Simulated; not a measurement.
A free-standing honeycomb monolayer of InP at its r2SCAN geometry, run in a PAW code at 4 levels of theory. No magnetic order. The prototype was imposed, so other structures may be more stable.

The LDA input:
```yaml
crystal:
  lattice:
    - [4.1955155231, 0.0, 0.0]
    - [-2.0977577616, 3.6334230249, 0.0]
    - [0.0, 0.0, 24.6]
  atoms:
    - { symbol: In, position: [0.3333333333, 0.6666666667, 0.324920351] }
    - { symbol: P, position: [0.6666666667, 0.3333333333, 0.3417463156] }
  periodic: [true, true, false]
kpoints:
  mp_grid: { grid: [12, 12, 1] }
  band_path:
    path: [[0.0, 0.0, 0.0], [0.5, 0.0, 0.0], [0.3333333333, 0.3333333333, 0.0]]
    npoints: 1
hamiltonian:
  xc: lda
scf:
  occupations: { method: fixed }
  n_extra_bands: 4
output:
  forces: true
  stress: true
  eigenvalues: true
  write_density: true
  write_potential: true
  elf: true
  volumetric_format: npy
```

Main results, then, where recorded, the levels near the gap in eV from the Fermi energy (columns number the bands from 0), one row a point of the path (Γ, M, K):
```
Crystal: 2 atoms, lattice volume = 375.004 Å³
Symmetry: 6 space group operations
Space group: P3m1 (ITA 156)
```
```
Basis set: ecut = 420 eV, 7205 PW (Γ)
Bands: 13, of which v1, the nominal top of the filled ones, is band 9 counted from 1 (8 counted from 0)
k-points: 19 of 144 (time reversal used)
Free energy (F): -6182.405411 eV
Fermi energy:    -5.385449 eV
--- Forces (eV/Å), atoms counted from 1 ---
  atom   1  In      0.00000      0.00000      0.01380
  atom   2  P       0.00000      0.00000    -0.01383
--- 2D stress c σ (N/m, compression-positive) ---
       -1.010553       0.000000       0.000000
        0.000000      -1.010553       0.000000
        0.000000       0.000000       0.000000
  P = ½ c Tr σ = -1.0106 N/m
```
```tsv
band_6	band_7	band_8	band_9	band_10	band_11
-1.982	-0.321	-0.321	0.814	3.730	4.785
-5.425	-1.685	-0.357	1.949	2.570	6.266
-5.424	-3.106	0.000	2.124	5.180	5.418
```

The LDA gap is indirect, 0.81 eV (K to Γ), below the direct gap of 1.13 eV at Γ.

Task: In the first input these blocks are replaced (the band path and keys that only write files left aside):
```yaml
kpoints:
  mp_grid: { grid: [6, 6, 1] }
hamiltonian:
  xc: hse06
scf:
  occupations: { method: fixed }
  n_extra_bands: 8
magnetization:
  noncollinear: true
  spin_orbit: true
output:
  eigenvalues: true
```
What comes out?

Result:
```
Basis set: ecut = 420 eV, 7205 PW (Γ)
Bands: 26, of which v1, the nominal top of the filled ones, is band 18 counted from 1 (17 counted from 0)
k-points: 7 of 36 (time reversal used)
Exchange kernel: α = 0.2500, screened, ω = 0.2079 Å⁻¹, Wigner–Seitz truncation, v(0) = 1046.8231 eV·Å³, q-mesh 6×6×1
hybrid outer 1: dexx = +7.067e-3 eV, tail = 1.61e-5 eV
hybrid outer 2: dexx = +1.647e-7 eV, tail = 1.01e-7 eV, Δε = 2.20e-3 eV
Free energy (F): -6355.574449 eV
Fermi energy:    -5.556961 eV
```
```tsv
band_12	band_13	band_14	band_15	band_16	band_17	band_18	band_19	band_20	band_21	band_22	band_23
-2.099	-2.099	-0.348	-0.348	-0.217	-0.217	1.852	1.852	4.246	4.246	5.435	5.435
-5.698	-5.698	-1.752	-1.752	-0.365	-0.365	2.817	2.817	3.467	3.467	6.832	6.832
-5.672	-5.656	-3.325	-3.195	-0.019	0.000	2.958	2.969	6.198	6.214	6.388	6.414
```
HSE06+SOC gives an indirect gap of 1.85 eV, from K to Γ; the least direct gap is 2.07 eV at Γ.

PBE0. Against the first input these blocks differ (the band path and keys that only write files left aside):
```yaml
kpoints:
  mp_grid: { grid: [6, 6, 1] }
hamiltonian:
  xc: pbe0
```

```
Basis set: ecut = 420 eV, 7205 PW (Γ)
Bands: 13, of which v1, the nominal top of the filled ones, is band 9 counted from 1 (8 counted from 0)
k-points: 7 of 36 (time reversal used)
Exchange kernel: α = 0.2500, full range, Wigner–Seitz truncation, v(0) = 19525.0611 eV·Å³, q-mesh 6×6×1
hybrid outer 1: dexx = +1.170e-2 eV, tail = 1.53e-5 eV
hybrid outer 2: dexx = +1.062e-6 eV, tail = 6.34e-9 eV, Δε = 1.51e-3 eV, ΔF = 1.10e-2 eV/Å
hybrid outer 3: dexx = +1.040e-10 eV, tail = 2.94e-10 eV, Δε = 3.63e-5 eV, ΔF = 2.64e-5 eV/Å
Free energy (F): -6357.009160 eV
Fermi energy:    -5.920581 eV
--- Forces (eV/Å), atoms counted from 1 ---
  atom   1  In      0.00000      0.00000      0.05575
  atom   2  P       0.00000      0.00000    -0.05578
--- 2D stress c σ (N/m, compression-positive) ---
       -0.161197       0.000000       0.000000
        0.000000      -0.161197       0.000000
        0.000000       0.000000       0.000000
  P = ½ c Tr σ = -0.1612 N/m
```
```tsv
band_6	band_7	band_8	band_9	band_10	band_11
-2.145	-0.248	-0.248	2.521	4.894	5.914
-5.757	-1.746	-0.369	3.522	4.166	7.500
-5.722	-3.297	0.000	3.668	6.915	7.154
```

With PBE0 the valence top lies at K and the conduction bottom at Γ, 2.52 eV higher; the smallest vertical gap, at Γ, is 2.77 eV. The mean stress, -0.2 N/m, is small, and the program warns that its thresholds are loose for a hybrid's stress.

r2SCAN0. Against the first input these blocks differ (the band path and keys that only write files left aside):
```yaml
kpoints:
  mp_grid: { grid: [6, 6, 1] }
hamiltonian:
  xc: r2scan0
```

```
Basis set: ecut = 500 eV, 9563 PW (Γ)
Bands: 13, of which v1, the nominal top of the filled ones, is band 9 counted from 1 (8 counted from 0)
k-points: 7 of 36 (time reversal used)
Exchange kernel: α = 0.2500, full range, Wigner–Seitz truncation, v(0) = 19525.0611 eV·Å³, q-mesh 6×6×1
hybrid outer 1: dexx = +5.709e-3 eV, tail = 8.25e-6 eV
hybrid outer 2: dexx = +6.324e-7 eV, tail = 2.60e-9 eV, Δε = 7.16e-4 eV, ΔF = 9.28e-3 eV/Å
Free energy (F): -6370.301968 eV
Fermi energy:    -6.058126 eV
--- Forces (eV/Å), atoms counted from 1 ---
  atom   1  In      0.00000      0.00000      0.12310
  atom   2  P       0.00000      0.00000    -0.12302
--- 2D stress c σ (N/m, compression-positive) ---
       -0.546920       0.000000       0.000000
        0.000000      -0.546920       0.000000
        0.000000       0.000000       0.000000
  P = ½ c Tr σ = -0.5469 N/m
```
```tsv
band_6	band_7	band_8	band_9	band_10	band_11
-2.187	-0.236	-0.236	2.770	5.146	6.100
-5.835	-1.776	-0.373	3.684	4.365	7.779
-5.789	-3.360	0.000	3.836	7.119	7.443
```

r2SCAN0 gives an indirect gap of 2.77 eV, from K to Γ; the least direct gap is 3.01 eV at Γ. The mean in-plane stress at these positions is -0.5 N/m, compression counted positive. The stress of a hybrid is loosely converged here.

The hybrids run on coarser meshes, which limits their stresses and small splittings of levels.

Totals of different functionals, or with and without spin-orbit coupling, can't be compared.

Only the levels marked +SOC include spin-orbit coupling.

The meshes of the hybrids are coarse, so their gaps aren't converged to the digits shown.

For some runs the program warns that the potential is rough where the density is thin, which bears on empty states near the vacuum.

Cost: 7 timed runs behind this (inputs of 2 atoms) needed 6 to 47 s of wall time each (median 8.9 s), on 2 threads of AMD EPYC 7R13 (Zen 3), plus one NVIDIA H100 GPU for 5 of the runs. For example: LDA single point, 6 s on 2 threads; r2SCAN relaxation, 6.9 s on one NVIDIA H100 GPU, with 2 threads; PBE relaxation, 7.9 s on one NVIDIA H100 GPU, with 2 threads; PBE band structure, 8.9 s on 2 threads; PBE0 single point, 26 s on one NVIDIA H100 GPU, with 2 threads; r2SCAN0 single point, 47 s on one NVIDIA H100 GPU, with 2 threads. This isn't a like-for-like benchmark. The hosts were shared, so the times are rough. The program was a development build.
